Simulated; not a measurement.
# Structure search for MgCd2Se3

The calculation used DFT PBE, scalar-relativistic, plane waves, PAW. All cells share a 420 eV cutoff and Γ-centred k meshes spaced at most about 0.3 Å⁻¹ (about 0.25 or finer for metals, 2π included). No spin polarisation.

The zero of energy is the elements' standard structures at the same level; no fitted shifts are applied.

All energies are static (0 K, no zero-point motion). Larger cells and other orderings weren't all tried, so the list isn't exhaustive. For metals, differences of a few meV/atom aren't resolved. Kohn–Sham gaps at this level usually fall short of measured ones. The zero gap of I4/mmm may come from the functional, which often closes small gaps. The reference form of Se is held partly by dispersion forces, which this level lacks.

Invented guesses were relaxed alike, and ends that match in structure were merged. ΔE counts from the first row. Coordination counts Se atoms around Cd and Mg (those within 1.25 times the shortest such distance or 1.15 times the sum of covalent radii, 1.27 where that leaves under three). The ends were matched against large subsets of the Crystallography Open Database and the Materials Project, so a missing match doesn't prove that a structure is unreported.

```tsv
#	reached from	type and space group	atoms	Å³/atom	coordination	ΔE (meV/atom)	gap on mesh (eV)	in databases
1	Mg and Cd ordered on wurtzite sites	P3m1 (No. 156)	12	28.8	Mg 4, Cd 4	0	0.91	no match
2	Mg and Cd ordered on wurtzite sites	P6_3mc (No. 186)	12	28.8	Mg 4, Cd 4	1	1.01	no match
3	Mg and Cd ordered on zinc blende sites	P3m1 (No. 156)	6	28.8	Mg 4, Cd 4	1	0.96	no match
4	Mg and Cd ordered on rock salt sites	P-3m1 (No. 164)	6	22.7	Mg 6, Cd 6	112	0.19	no match
5	Mg and Cd ordered on rock salt sites	I4/mmm (No. 139)	6	22.8	Mg 6, Cd 6	115	0.00	no match
```

The first two are tied within the noise. The first: Space group P3m1 (No. 156), trigonal, a = 4.344 Å, c = 21.162 Å. Mg on its first site has 4 Se at 2.60–2.62 Å; around Mg on its second site lie 4 Se at 2.61–2.62 Å; around Cd on its first site lie 4 Se at 2.67–2.69 Å; Cd on its second site is surrounded by 4 Se at 2.67–2.69 Å; Se on its first site has 4 Mg at 2.60–2.62 Å; 7 more sites not described. Its energy over the elements is −0.837 eV/atom. It lies below the elements, which doesn't yet make it stable against other compounds or structures. An observed structure of this formula, if there is one, may be missing.

```cif
data_structure
_symmetry_space_group_name_H-M 'P 1'
_symmetry_Int_Tables_number 1
_cell_length_a 4.3436
_cell_length_b 4.3436
_cell_length_c 21.1620
_cell_angle_alpha 90.000
_cell_angle_beta 90.000
_cell_angle_gamma 120.000
_cell_volume 345.77
loop_
_atom_site_label
_atom_site_type_symbol
_atom_site_fract_x
_atom_site_fract_y
_atom_site_fract_z
_atom_site_occupancy
Mg1 Mg 0.00000 0.00000 0.16912 1
Mg2 Mg 0.66667 0.33333 0.32839 1
Cd1 Cd 0.00000 0.00000 0.49500 1
Cd2 Cd 0.00000 0.00000 0.83538 1
Cd3 Cd 0.66667 0.33333 0.66513 1
Cd4 Cd 0.66667 0.33333 0.00593 1
Se1 Se 0.00000 0.00000 0.29189 1
Se2 Se 0.00000 0.00000 0.62193 1
Se3 Se 0.00000 0.00000 0.96242 1
Se4 Se 0.66667 0.33333 0.13287 1
Se5 Se 0.66667 0.33333 0.45151 1
Se6 Se 0.66667 0.33333 0.79216 1
```

The second: Space group P6_3mc (No. 186), hexagonal, a = 4.342 Å, c = 21.169 Å. Mg is surrounded by 4 Se at 2.61–2.62 Å; Cd on its first site has 4 Se at 2.67–2.68 Å; Cd on its second site has 4 Se at 2.67–2.68 Å; Se on its first site has 4 Cd at 2.67–2.68 Å; 2 more sites not described. Counting Se atoms around Cd and Mg, the first and the second both have Mg 4, Cd 4. Cells relaxed within their symmetry can be saddle points.
